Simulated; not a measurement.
# RaBr2 (MoSi2 type): other levels of theory at one geometry, part 2 of 2

Aim: keep the cell of RaBr2 (MoSi2 type) fixed and change the level of theory, to see how the gap and the pressure move. The start comes from a prototype table, not from a measured structure.

DFT at several levels, plane waves, PAW. The steps go on from the part before.

## (4) PBEsol

input.yaml reads:

```yaml
crystal:
  lattice:
    - [-2.2218790752, 2.2218790752, 5.3367475727]
    - [2.2218790752, -2.2218790752, 5.3367475727]
    - [2.2218790752, 2.2218790752, -5.3367475727]
  atoms:
    - { symbol: Ra, position: [0.0, 0.0, 0.0] }
    - { symbol: Br, position: [0.3425894812, 0.3425894812, 0.0] }
    - { symbol: Br, position: [0.6574105188, 0.6574105188, 0.0] }
basis:
  ecutwfc: 600
  ecutrho_ratio: 5
kpoints:
  mp_grid: { grid: [8, 8, 8] }
hamiltonian:
  xc: pbesol
scf:
  occupations: { method: gaussian, width: 0.05 }
output:
  forces: true
  stress: true
  eigenvalues: true
  populations: true
```

Run with:

```bash
> dft run input.yaml --threads 2 --pin off --max-ram 3072MiB --backend cpu --events-out ev --progress --plain --runs-dir out
```

Standard output:

```text
Warning: RAYON_NUM_THREADS=2 ignored (pool sized by the plan → 2); use --threads N
Engine: dft, x86_64-unknown-linux-gnu
Pseudopotentials: kind: paw
Pseudopotential: Ra, paw, valence charge 20, recommended cutoff 540 eV (normal), Ra.paw
Pseudopotential: Br, paw, valence charge 7, recommended cutoff 420 eV (normal), Br.paw
Functional definition: PBEsol
  exchange = pbesol_x
  correlation = pbesol_c
Crystal: 3 atoms, lattice volume = 105.385 Å³
Basis set: ecut = 600 eV, 3493 PW (Γ), exchange–correlation on 120×120×120 points (8 copies of the dense FFT grid, shifted against one another)
Bands: 21, of which v1, the nominal top of the filled ones, is band 17 counted from 1 (16 counted from 0)
Symmetry: 16 space group operations
Space group: I4/mmm (ITA 139), of the structure as read, at distance tolerance 4.7e-5 Å
k-points: 59 of 512
Non-local potential: Ra, projectors of the file, l = 0: 3, l = 1: 3, l = 2: 3, l = 3: 3
Non-local potential: Br, projectors of the file, l = 0: 2, l = 1: 2, l = 2: 2
PAW form: soft (Blöchl's): semilocal exchange-correlation on the pseudo side does not see the compensation charge
PAW frozen core: Ra, regenerated for the run's functional, and the local potential with it (the file was generated under x = pbe(κ = 0.804, μ = 0.2195149727645171), c = pbe(β = 0.06672455060314922))
PAW frozen core: Br, regenerated for the run's functional, and the local potential with it (the file was generated under x = pbe(κ = 0.804, μ = 0.2195149727645171), c = pbe(β = 0.06672455060314922))
PAW one-centre angular grid: Ra, 590 points (default); XC on 64 Gauss nodes
PAW one-centre angular grid: Br, 110 points (default); XC on 64 Gauss nodes
Initial density: superposition of atomic densities (chi_scale 0.1, normalization cell, long waves kept (reshape's long-wave potential 0.00 eV rms))
Initial wavefunctions: pseudopotential atomic-orbital guess
Functional: x = pbesol(κ = 0.804, μ = 0.12345679012345678), c = pbesol(β = 0.046)
SCF iter   1: F=—  HF=-20666.987628 eV  |F-HF|=—  |Δ(HF+E_count)|=         —  Δρ=4.90e-2  dr2=7.24e0  ethr=3.10e-3  ⟨swp⟩=9.2  Hψ=8235  notcnv=0
preconditioner: auto → none  [insulator: Δε(μ)=0.577 eV  Ē_g=10.503 eV  σ=0.050 eV  W_gap=1.00  n_scr=14 (ndim 8)  ℏωp=17.0 eV  f_vac=0.000  D(μ)=0.00/eV (n_scr^D=0)  ε∞_Penn≈3.6]
SCF iter   2: F=—  HF=-20664.736064 eV  |F-HF|=—  |Δ(HF+E_count)|=    2.25e0  Δρ=2.12e-2  dr2=9.36e-1  ethr=3.10e-3  ⟨swp⟩=5.2  Hψ=3826  notcnv=0
SCF iter   3: F=—  HF=-20664.439830 eV  |F-HF|=—  |Δ(HF+E_count)|=   2.96e-1  Δρ=6.39e-3  dr2=4.14e-2  ethr=2.75e-3  ⟨swp⟩=3.6  Hψ=2199  notcnv=0
SCF iter   4: F=—  HF=-20664.438193 eV  |F-HF|=—  |Δ(HF+E_count)|=   1.64e-3  Δρ=1.79e-3  dr2=2.81e-3  ethr=1.22e-4  ⟨swp⟩=2.4  Hψ=2457  notcnv=0
SCF iter   5: F=—  HF=-20664.438706 eV  |F-HF|=—  |Δ(HF+E_count)|=   5.13e-4  Δρ=4.92e-4  dr2=2.22e-4  ethr=8.26e-6  ⟨swp⟩=2.0  Hψ=1801  notcnv=0
SCF iter   6: F=—  HF=-20664.438824 eV  |F-HF|=—  |Δ(HF+E_count)|=   1.18e-4  Δρ=1.42e-4  dr2=1.82e-5  ethr=6.54e-7  ⟨swp⟩=2.0  Hψ=1933  notcnv=0
SCF iter   7: F=—  HF=-20664.438777 eV  |F-HF|=—  |Δ(HF+E_count)|=   4.66e-5  Δρ=1.45e-5  dr2=2.17e-7  ethr=5.36e-8  ⟨swp⟩=2.0  Hψ=1778  notcnv=0
SCF iter   8: F=-20664.438778 eV  HF=-20664.438778 eV  |F-HF|=2.01e-9  |Δ(HF+E_count)|=   1.37e-7  Δρ=3.14e-6  dr2=2.73e-9  ethr=2.94e-10  ⟨swp⟩=10.4  Hψ=8345  notcnv=0
SCF 1 converged in 8 iterations: F = -20664.438778 eV  dr2 = 2.73e-9
SCF converged after 8 iterations
Free energy (F): -20664.438778 eV
Harris-Foulkes:  -20664.438778 eV  (|F-HF|=2.01e-9)
Internal energy: -20664.438778 eV  (E = F + TS)
E sigma→0 (E₀):  -20664.438778 eV
Fermi energy:    7.089770 eV
--- Per-component energies (eV) ---
  E_band       = -618.498951
  E_kinetic    = 591.166868
  E_local      = -3615.859066  (includes V_loc(G=0)·N_el)
  E_nonlocal   = 628.970786
  E_hartree    = 1313.464204
  E_xc         = -1117.535947
  E_vxc        = -404.097259  (∫ρ·V_xc dr)
  E_paw        = -15665.638323  (= ΣΔE_a)
  E_vpaw       = -445.607774  (= ΣTr[D̂ρ^β])
  E_aug_tail   = 0.000227  (compensation charges beyond the density's cutoff)
  E_ewald      = -2799.410282
  E_core_change = 0.402755  (= ΣΔE_core)
  E_smearing   = -0.000000  (= −TS)
  E_closure    = 0.000000  (closes the sum)
  Σ components = -20664.438778   (vs F -20664.438778, Δ=0.00e0)
--- Forces (eV/Å), atoms counted from 1 ---
  atom   1  Ra     0.00000000     0.00000000     0.00000000
  atom   2  Br     0.00000000     0.00000000     0.03891716
  atom   3  Br     0.00000000     0.00000000    -0.03891716
  max |Σ_I F_I| component: 1.73e-17 eV/Å
--- Stress (GPa, compression-positive) ---
       -1.927992       0.000000      -0.000000
        0.000000      -1.927992      -0.000000
        0.000000       0.000000      -2.154608
  P = ⅓ Tr σ = -2.0035 GPa (-20.035 kbar)
--- Band table (eV; the first three rows and the last of 59) ---
  k-point 0: bands = ["-56.7916", "-56.7851", "-56.7719", "-56.7719", "-56.7679", "-22.7926", "-7.8557", "-7.1337", "-4.3918", "-4.3524", "-4.3524", "2.8173", "4.1282", "4.1282", "5.0815", "5.0815", "5.7339", "8.7383", "8.8676", "11.7645", "12.1756"]
  k-point 1: bands = ["-56.7916", "-56.7851", "-56.7719", "-56.7719", "-56.7679", "-22.7882", "-7.8450", "-7.1417", "-4.4143", "-4.4138", "-4.3406", "2.9579", "3.9503", "4.3206", "4.4610", "5.0219", "5.7098", "9.2407", "9.6451", "11.9892", "12.1064"]
  k-point 2: bands = ["-56.7915", "-56.7851", "-56.7719", "-56.7719", "-56.7679", "-22.7776", "-7.7785", "-7.1779", "-4.5577", "-4.4212", "-4.4049", "2.9512", "3.5728", "4.0356", "4.5764", "4.9436", "5.7193", "10.5172", "10.5369", "11.0963", "11.2284"]
  k-point 58: bands = ["-56.7916", "-56.7851", "-56.7719", "-56.7719", "-56.7679", "-22.7917", "-7.7359", "-7.4219", "-4.3653", "-4.3653", "-4.1409", "3.4167", "4.1882", "4.1882", "4.7871", "5.2399", "5.2399", "8.4456", "10.1876", "10.7801", "12.3870"]
--- Löwdin populations: 3 sites ---
  site symbol       q [e]
     0     Ra     18.4086
     1     Br      7.6678
     2     Br      7.6678
  spilling = 0.007522 (of n_electrons = 34.000000)
```

It took 13 s on 2 threads of Intel Xeon Platinum 8259CL at 2.50GHz (Skylake/Cascade Lake), shared host; peak memory 0.85 GiB.

Result: volume 35.128 Å³/atom, pressure -2.00 GPa, mesh gap 2.71 eV.

## (5) LDA

Edit input.yaml of step 4 so:

```diff
@@ -15,3 +15,3 @@
 hamiltonian:
-  xc: pbesol
+  xc: lda
 scf:
```

Run with:

```bash
> dft run input.yaml --threads 2 --pin off --max-ram 3072MiB --backend cpu --events-out ev --progress --plain --runs-dir out
```

Standard output:

```text
Warning: RAYON_NUM_THREADS=2 ignored (pool sized by the plan → 2); use --threads N
[... 4 set-up lines as earlier in the session ...]
Functional definition: SPW92
  exchange = slater_x
  correlation = pw_c
Crystal: 3 atoms, lattice volume = 105.385 Å³
Basis set: ecut = 600 eV, 3493 PW (Γ)
Bands: 21, of which v1, the nominal top of the filled ones, is band 17 counted from 1 (16 counted from 0)
[... 2 set-up lines as earlier in the session ...]
k-points: 59 of 512
[... 9 set-up lines as earlier in the session ...]
Functional: x = slater, c = lda
SCF iter   1: F=—  HF=-20403.902778 eV  |F-HF|=—  |Δ(HF+E_count)|=         —  Δρ=4.82e-2  dr2=7.13e0  ethr=3.10e-3  ⟨swp⟩=9.2  Hψ=8263  notcnv=0
preconditioner: auto → none  [insulator: Δε(μ)=0.598 eV  Ē_g=10.503 eV  σ=0.050 eV  W_gap=1.00  n_scr=14 (ndim 8)  ℏωp=17.0 eV  f_vac=0.000  D(μ)=0.00/eV (n_scr^D=0)  ε∞_Penn≈3.6]
SCF iter   2: F=—  HF=-20401.683977 eV  |F-HF|=—  |Δ(HF+E_count)|=    2.22e0  Δρ=2.18e-2  dr2=9.74e-1  ethr=3.10e-3  ⟨swp⟩=5.4  Hψ=3888  notcnv=0  defer=1
SCF iter   3: F=—  HF=-20401.358027 eV  |F-HF|=—  |Δ(HF+E_count)|=   3.26e-1  Δρ=6.23e-3  dr2=3.69e-2  ethr=2.87e-3  ⟨swp⟩=3.8  Hψ=2216  notcnv=0  defer=1
SCF iter   4: F=—  HF=-20401.348717 eV  |F-HF|=—  |Δ(HF+E_count)|=   9.31e-3  Δρ=1.76e-3  dr2=2.62e-3  ethr=1.09e-4  ⟨swp⟩=2.5  Hψ=2411  notcnv=0  defer=2
SCF iter   5: F=—  HF=-20401.348251 eV  |F-HF|=—  |Δ(HF+E_count)|=   4.66e-4  Δρ=4.68e-4  dr2=1.84e-4  ethr=7.71e-6  ⟨swp⟩=2.0  Hψ=1811  notcnv=0
SCF iter   6: F=—  HF=-20401.348251 eV  |F-HF|=—  |Δ(HF+E_count)|=   8.14e-7  Δρ=1.34e-4  dr2=1.39e-5  ethr=5.41e-7  ⟨swp⟩=2.1  Hψ=1860  notcnv=0
SCF iter   7: F=—  HF=-20401.348199 eV  |F-HF|=—  |Δ(HF+E_count)|=   5.19e-5  Δρ=1.80e-5  dr2=2.11e-7  ethr=4.09e-8  ⟨swp⟩=2.0  Hψ=1817  notcnv=0
SCF iter   8: F=-20401.348199 eV  HF=-20401.348199 eV  |F-HF|=1.03e-9  |Δ(HF+E_count)|=   2.27e-8  Δρ=2.00e-6  dr2=2.19e-9  ethr=2.94e-10  ⟨swp⟩=9.6  Hψ=7876  notcnv=0
SCF 1 converged in 8 iterations: F = -20401.348199 eV  dr2 = 2.19e-9
SCF converged after 8 iterations
Free energy (F): -20401.348199 eV
Harris-Foulkes:  -20401.348199 eV  (|F-HF|=1.03e-9)
Internal energy: -20401.348199 eV  (E = F + TS)
E sigma→0 (E₀):  -20401.348199 eV
Fermi energy:    6.880616 eV
--- Per-component energies (eV) ---
  E_band       = -624.625581
  E_kinetic    = 592.189286
  E_local      = -3623.631696  (includes V_loc(G=0)·N_el)
  E_nonlocal   = 635.387493
  E_hartree    = 1313.859619
  E_xc         = -1116.539238
  E_vxc        = -407.602264  (∫ρ·V_xc dr)
  E_paw        = -15403.930873  (= ΣΔE_a)
  E_vpaw       = -448.686830  (= ΣTr[D̂ρ^β])
  E_aug_tail   = 0.000230  (compensation charges beyond the density's cutoff)
  E_ewald      = -2799.410282
  E_core_change = 0.727262  (= ΣΔE_core)
  E_smearing   = -0.000000  (= −TS)
  E_closure    = 0.000000  (closes the sum)
  Σ components = -20401.348199   (vs F -20401.348199, Δ=0.00e0)
--- Forces (eV/Å), atoms counted from 1 ---
  atom   1  Ra     0.00000000     0.00000000     0.00000000
  atom   2  Br     0.00000000    -0.00000000     0.06083231
  atom   3  Br     0.00000000    -0.00000000    -0.06083231
  max |Σ_I F_I| component: 3.47e-17 eV/Å
--- Stress (GPa, compression-positive) ---
       -3.174648       0.000000       0.000000
        0.000000      -3.174648       0.000000
       -0.000000      -0.000000      -3.598044
  P = ⅓ Tr σ = -3.3158 GPa (-33.158 kbar)
--- Band table (eV; the first three rows and the last of 59) ---
  k-point 0: bands = ["-56.9573", "-56.9509", "-56.9373", "-56.9373", "-56.9332", "-23.0313", "-8.0661", "-7.3475", "-4.5715", "-4.5275", "-4.5275", "2.6382", "3.9551", "3.9551", "4.9196", "4.9196", "5.5665", "8.4867", "8.5586", "11.5268", "11.9664"]
  k-point 1: bands = ["-56.9572", "-56.9509", "-56.9373", "-56.9373", "-56.9332", "-23.0269", "-8.0550", "-7.3557", "-4.5937", "-4.5899", "-4.5169", "2.7806", "3.7746", "4.1498", "4.2852", "4.8586", "5.5417", "8.9920", "9.3503", "11.7653", "11.8707"]
  k-point 2: bands = ["-56.9572", "-56.9509", "-56.9373", "-56.9373", "-56.9332", "-23.0164", "-7.9882", "-7.3918", "-4.7359", "-4.6000", "-4.5839", "2.7722", "3.3925", "3.8611", "4.4079", "4.7796", "5.5521", "10.2386", "10.2929", "10.8523", "10.9962"]
  k-point 58: bands = ["-56.9573", "-56.9509", "-56.9373", "-56.9373", "-56.9332", "-23.0305", "-7.9467", "-7.6336", "-4.5405", "-4.5405", "-4.3210", "3.2323", "4.0206", "4.0206", "4.6073", "5.0749", "5.0749", "8.1948", "9.9424", "10.5063", "12.1777"]
--- Löwdin populations: 3 sites ---
  site symbol       q [e]
     0     Ra     18.4142
     1     Br      7.6624
     2     Br      7.6624
  spilling = 0.007678 (of n_electrons = 34.000000)
```

Wall time 11 s (2 threads of Intel Xeon Platinum 8259CL at 2.50GHz (Skylake/Cascade Lake), shared host); peak memory 0.79 GiB.

In short: volume 35.128 Å³/atom, pressure -3.32 GPa, mesh gap 2.63 eV.

## (6) All levels side by side

What follows sums up all 2 parts.

| level | mesh | gap on the mesh (eV) | pressure (GPa) | time |
| --- | --- | --- | --- | --- |
| PBE | 8×8×8 | 2.83 | 0.0 | 54 s* |
| LDA | 8×8×8 | 2.63 | -3.3 | 11 s |
| PBEsol | 8×8×8 | 2.71 | -2.0 | 13 s |
| PBE+SOC | 8×8×8 | 2.73 | 0.0 | 92 s* |
| r²SCAN | 8×8×8 | 3.25 | -0.4 | 27 s |

Times are on 2 threads of Intel Xeon Platinum 8259CL at 2.50GHz (Skylake/Cascade Lake), shared host. * Includes bands or densities of states.

The pressure runs from -3.3 GPa (LDA) to 0.0 GPa (PBE); a negative pressure means that level wants a smaller cell, a positive one a larger cell. The gap is widest with r²SCAN (3.25 eV) and narrowest with LDA (2.63 eV). Spin–orbit coupling alone moves the gap by -0.10 eV. Total energies of different levels have different zeros and can't be compared.

The gaps are Kohn-Sham values of a semilocal functional, not quasiparticle or optical gaps. Such gaps usually fall short of the measured ones.
